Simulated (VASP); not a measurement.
# Rh (an interface model) in VASP: a series of runs, part 2 of 2

VASP 6.6.1. The steps go on from the part before.

## (4) Relaxation of cell and atoms, LDA

Contents of INCAR:

```
  PREC = Accurate
  ENCUT = 520
  EDIFF = 1E-6
  ISMEAR = 1
  SIGMA = 0.1
  LREAL = False
  LASPH = True
  NELM = 120
  ALGO = Fast
  ISIF = 3
  LWAVE = False
  LCHARG = False
  GGA = CA
  IBRION = 2
  NSW = 90
  EDIFFG = -0.01
  LATTICE_CONSTRAINTS = .FALSE. .FALSE. .TRUE.
  KPAR = 4
```

Contents of KPOINTS:

```
regular mesh
0
Gamma
  20 20 3
```

Contents of POSCAR:

```
Rh
1.0
    2.6563031600      0.0000000000      0.0000000000
   -1.3281515800      2.3004260400      0.0000000000
    0.0000000000      0.0000000000     26.0263455100
Rh
12
Direct
    0.0000000000      0.0000000000      0.0000000000
    0.3333330000      0.6666670000      0.0833333500
    0.6666670000      0.3333330000      0.1666666900
    0.0000000000      0.0000000000      0.2500000400
    0.3333330000      0.6666670000      0.3333333800
    0.6666670000      0.3333330000      0.4166667300
    0.0000000000      0.0000000000      0.5000000800
    0.6666670000      0.3333330000      0.5833334200
    0.3333330000      0.6666670000      0.6666667700
    0.0000000000      0.0000000000      0.7500001100
    0.6666670000      0.3333330000      0.8333334600
    0.3333330000      0.6666670000      0.9166668100
```

Potentials or basis: VASP PAW LDA potentials, release 64 (Rh_pv).

Launch:

```sh
$ cat potpaw_LDA.64/Rh_pv/POTCAR > POTCAR
$ mpirun -np 4 vasp_std > vasp.out
```

OUTCAR:

```text
PREC = Accurate
   ENCUT = 520
   EDIFF = 1E-6
   ISMEAR = 1
   LREAL = False
   LASPH = True
   NELM = 120
   ISIF = 3
   GGA = CA
   IBRION = 2
   NSW = 90
   EDIFFG = -0.01

 ion  position               nearest neighbor table
   1  0.000  0.000  0.000-  12 2.66  12 2.66  12 2.66   2 2.66   2 2.66   2 2.66
   2  0.333  0.667  0.083-   3 2.66   3 2.66   1 2.66   1 2.66   1 2.66   3 2.66
   3  0.667  0.333  0.167-   2 2.66   2 2.66   4 2.66   4 2.66   4 2.66   2 2.66
   4  0.000  0.000  0.250-   5 2.66   3 2.66   5 2.66   5 2.66   3 2.66   3 2.66
   5  0.333  0.667  0.333-   4 2.66   6 2.66   6 2.66   4 2.66   4 2.66   6 2.66
   6  0.667  0.333  0.417-   7 2.66   5 2.66   5 2.66   7 2.66   7 2.66   5 2.66
   7  0.000  0.000  0.500-   8 2.66   6 2.66   8 2.66   8 2.66   6 2.66   6 2.66
   8  0.667  0.333  0.583-   7 2.66   9 2.66   9 2.66   7 2.66   7 2.66   9 2.66
   9  0.333  0.667  0.667-  10 2.66   8 2.66   8 2.66  10 2.66  10 2.66   8 2.66
  10  0.000  0.000  0.750-   9 2.66  11 2.66   9 2.66   9 2.66  11 2.66  11 2.66
  11  0.667  0.333  0.833-  10 2.66  12 2.66  12 2.66  10 2.66  10 2.66  12 2.66
  12  0.333  0.667  0.917-   1 2.66   1 2.66   1 2.66  11 2.66  11 2.66  11 2.66

  LATTYP: Found a hexagonal cell.
 ALAT       =     2.6563031600
 C/A-ratio  =     9.7979575155

  Lattice vectors:

 A1 = (   2.6563031600,   0.0000000000,   0.0000000000)
 A2 = (  -1.3281515800,   2.3004260400,   0.0000000000)
 A3 = (   0.0000000000,   0.0000000000,  26.0263455100)

[... 208 lines left out ...]
  Total        0.3214972      0.3214972      0.3900249      0.0000000      0.0000000      0.0000000
  in kB        3.2388337      3.2388337      3.9291971      0.0000000      0.0000000      0.0000000
  external PRESSURE =       3.4689548 kB  Pullay stress =       0.0000000 kB
[... 355 lines left out ...]
--------------------------------------- Ionic step        9  -------------------------------------------

 number of electron     180.0000002 magnetization

 Free energy of the ion-electron system (eV)
  ---------------------------------------------------
  ext. energy  EPLUGINS =         0.00000000
  ---------------------------------------------------
  free energy    TOTEN  =      -104.12433599 eV

  energy without entropy =     -104.12114933  energy(sigma->0) =     -104.12327377

 E-fermi :  12.4024     XC(G=0): -14.5823

 val. band max:       12.4012190476   @ k =   0.3000   0.1000   0.3333
 cond. band min:      12.4027126366   @ k =   0.2000   0.1000   0.0000
 fundamental gap:      0.0014935890
 Fermi energy:        12.4024169945

 k-point     1 :       0.0000    0.0000    0.0000
  band No.  band energies     occupation
      1     -34.6788      2.00000
      2     -34.6250      2.00000
      3     -34.6240      2.00000
      4     -34.4862      2.00000
      5     -34.4618      2.00000
      6     -34.2659      2.00000
[... 2509 lines left out ...]
    101      13.0201     -0.00000
    102      13.9495     -0.00000

 [... further k-points ...]

 [bands above 102 left out]

------------------------ aborting loop because EDIFF is reached ----------------------------------------

  FORCE on cell =-STRESS in cart. coord.  units (eV):
  Direction    XX          YY          ZZ          XY          YZ          ZX
  --------------------------------------------------------------------------------------
  -------------------------------------------------------------------------------------
  Total        0.1671353      0.1671353      0.0069121      0.0000000      0.0000000     -0.0000000
  in kB        1.6826569      1.6826569      0.0695884      0.0000000      0.0000000     -0.0000000
  external PRESSURE =       1.1449674 kB  Pullay stress =       0.0000000 kB
[... 27 lines left out ...]
  FREE ENERGIE OF THE ION-ELECTRON SYSTEM (eV)
  ---------------------------------------------------
  free  energy   TOTEN  =      -104.1243359884 eV

  energy  without entropy=     -104.1211493307  energy(sigma->0) =     -104.12327377

 reached required accuracy - stopping structural energy minimisation
```

OSZICAR:

```text
N       E                     dE             d eps       ncg     rms          rms(c)
DAV:   1     0.261996475266E+04    0.26200E+04   -0.10745E+05 19648   0.197E+03
DAV:   2     0.207669831932E+02   -0.25992E+04   -0.25264E+04 19520   0.637E+02
DAV:   3    -0.107320385719E+03   -0.12809E+03   -0.11572E+03 20340   0.142E+02
[... 79 lines left out ...]
RMM:   3    -0.104124351106E+03   -0.21015E-04   -0.97043E-05 19017   0.487E-02    0.421E-02
RMM:   4    -0.104124340586E+03    0.10520E-04   -0.28186E-05 18961   0.223E-02    0.260E-02
RMM:   5    -0.104124338435E+03    0.21512E-05   -0.76909E-06 16362   0.112E-02    0.177E-02
RMM:   6    -0.104124336860E+03    0.15751E-05   -0.23001E-06 11214   0.660E-03    0.120E-02
RMM:   7    -0.104124335988E+03    0.87119E-06   -0.99506E-07  9897   0.399E-03
   9 F= -.10412434E+03 E0= -.10412327E+03  d E =-.343476E-04
```

CONTCAR:

```text
Rh
   1.00000000000000
     2.6563031600000002    0.0000000000000000    0.0000000000000000
    -1.3281515800000001    2.3004260400000001    0.0000000000000000
     0.0000000000000000    0.0000000000000000   26.0433742773096029
  Rh
    12
Direct
     1.0000000000000000    1.0000000000000000    0.0000000000000000
     0.3333330000000032    0.6666669999999968    0.0835407348297033
     0.6666669999999968    0.3333330000000032    0.1666026175031927
     1.0000000000000000    1.0000000000000000    0.2500000400000033
     0.3333330000000032    0.6666669999999968    0.3333974524968060
     0.6666669999999968    0.3333330000000032    0.4164593451702961
     0.0000000000000000    1.0000000000000000    0.5000000799999995
     0.6666669999999968    0.3333330000000032    0.5835408048297090
     0.3333330000000032    0.6666669999999968    0.6666026975031923
     1.0000000000000000    1.0000000000000000    0.7500001100000020
     0.6666669999999968    0.3333330000000032    0.8333975324968054
     0.3333330000000032    0.6666669999999968    0.9164594251702958

  0.00000000E+00  0.00000000E+00  0.00000000E+00
  0.00000000E+00  0.00000000E+00  0.00000000E+00
  0.00000000E+00  0.00000000E+00  0.00000000E+00
  0.00000000E+00  0.00000000E+00  0.00000000E+00
  0.00000000E+00  0.00000000E+00  0.00000000E+00
  0.00000000E+00  0.00000000E+00  0.00000000E+00
  0.00000000E+00  0.00000000E+00  0.00000000E+00
  0.00000000E+00  0.00000000E+00  0.00000000E+00
  0.00000000E+00  0.00000000E+00  0.00000000E+00
  0.00000000E+00  0.00000000E+00  0.00000000E+00
  0.00000000E+00  0.00000000E+00  0.00000000E+00
  0.00000000E+00  0.00000000E+00  0.00000000E+00
```

It took 40 min on 4 MPI ranks of Intel Xeon Platinum 8488C (Sapphire Rapids), shared host; peak memory 0.92 GiB.

What came out:

```yaml
Free_energy: -104.1243 eV
Relaxed_volume: 13.26 Å³/atom
Relaxed_cell: a = 2.656 Å, b = 2.656 Å, c = 26.043 Å, α = 90.00°, β = 90.00°, γ = 120.00°
Space_group_after_relaxing_to_0.05_Å: P6_3/mmc (No. 194)
Energy_gained_by_relaxing: 0.1 meV/atom
Ionic_steps: 9
Pressure_after_relaxing: 0.1 GPa
Largest_force_after_relaxing: 0.008 eV/Å
Band_gap_on_the_k_mesh: none (metal or under the smearing width)
```

Forces on the atoms (eV/Å):
```
Rh   0.000  0.000  0.000
Rh   0.000  0.000  0.003
Rh   0.000  0.000  0.008
Rh   0.000  0.000  0.000
Rh   0.000  0.000 -0.008
Rh   0.000  0.000 -0.003
Rh   0.000  0.000  0.000
Rh   0.000  0.000  0.003
Rh   0.000  0.000  0.008
Rh   0.000  0.000  0.000
Rh   0.000  0.000 -0.008
Rh   0.000  0.000 -0.003
```

Stress tensor (GPa, compression positive):
```
0.17 0.00 0.00
0.00 0.17 0.00
0.00 0.00 0.01
```

The path:
| step | energy change (eV) | largest force (eV/Å) | pressure (GPa) | volume (Å³) |
| --- | --- | --- | --- | --- |
| 1 | 0.0000 | 0.0951 | 0.35 | 159.04 |
| 2 | -0.0010 | 0.0158 | -0.16 | 159.29 |
| 3 | -0.0011 | 0.0328 | -0.12 | 159.23 |
| 4 | -0.0011 | 0.0324 | 0.34 | 159.06 |
| 5 | -0.0013 | 0.0152 | 0.07 | 159.15 |
| 6 | -0.0013 | 0.0175 | 0.14 | 159.14 |
| 7 | -0.0013 | 0.0153 | 0.14 | 159.14 |
| 8 | -0.0013 | 0.0161 | 0.11 | 159.15 |
| 9 | -0.0013 | 0.0076 | 0.11 | 159.14 |

Final structure:
```
Rh
1.0
     2.65630    0.00000    0.00000
    -1.32815    2.30043    0.00000
     0.00000    0.00000   26.04337
Rh
12
Direct
  0.00000 0.00000 0.00000
  0.33333 0.66667 0.08354
  0.66667 0.33333 0.16660
  0.00000 0.00000 0.25000
  0.33333 0.66667 0.33340
  0.66667 0.33333 0.41646
  0.00000 0.00000 0.50000
  0.66667 0.33333 0.58354
  0.33333 0.66667 0.66660
  0.00000 0.00000 0.75000
  0.66667 0.33333 0.83340
  0.33333 0.66667 0.91646
```
